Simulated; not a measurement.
# Ge₂Pt at a changed volume — Ge-73 nuclear quadrupole resonance

Cell: a COD entry, relaxed with PBE at fixed cell and then changed (volume scaled by 1.06, ions relaxed).

```cif
data_Ge2Pt
_symmetry_space_group_name_H-M 'Pnnm'
_symmetry_Int_Tables_number 58
_cell_length_a 5.8923
_cell_length_b 6.3185
_cell_length_c 2.9712
_cell_angle_alpha 90.000
_cell_angle_beta 90.000
_cell_angle_gamma 90.000
loop_
_atom_site_label
_atom_site_type_symbol
_atom_site_symmetry_multiplicity
_atom_site_Wyckoff_symbol
_atom_site_fract_x
_atom_site_fract_y
_atom_site_fract_z
Ge Ge 4 g 0.1679 0.6283 0.0000
Pt Pt 2 a 0.0000 0.0000 0.0000
```

One atom of each set is listed.

Computed with an electronic-structure code: DFT, PBE, plane waves and PAW, scalar-relativistic, 420 eV cutoff, Γ-centred 8×8×16 k-points, Fermi–Dirac smearing 0.05 eV.

Ge-73: I = 9/2, Q = -196.0 mb (year-2017 value). Static lattice, zero field.

**Question.** At which frequencies do the Ge-73 NQR lines lie?

**Answer.** For I = 9/2 and η = 0 the lines are |C_Q|/24 times 1, 2, 3 and 4; η shifts the lowest up most. At large η the states mix, and weaker lines appear at sums of the main ones; lines under 5 % of the strongest are left out.

```csv
site,atoms,V_zz (10²¹ V/m²),C_Q (MHz),η,line frequencies (MHz)
Ge,4,8.60,-40.8,0.82,"3.72, 4.44, 5.41, 6.41, 8.16"
```

With no gap above 0.1 eV, as in a metal, the gradients converge slowly in k; expect changes of a tenth or more on a denser mesh. Without spin–orbit coupling the gradients at and beside Pt can be off by some per cent, at some sites by more.

The relaxation (3 steps) took 48 s of wall time (48 s of CPU time) and 1.4 GiB at its peak, on 1 thread of AMD EPYC 9R45 (Zen 5) (x86_64; 16 cores open to the job, memory cap 3.0 GiB, no GPU), a shared host with a load of 0.2 a core.
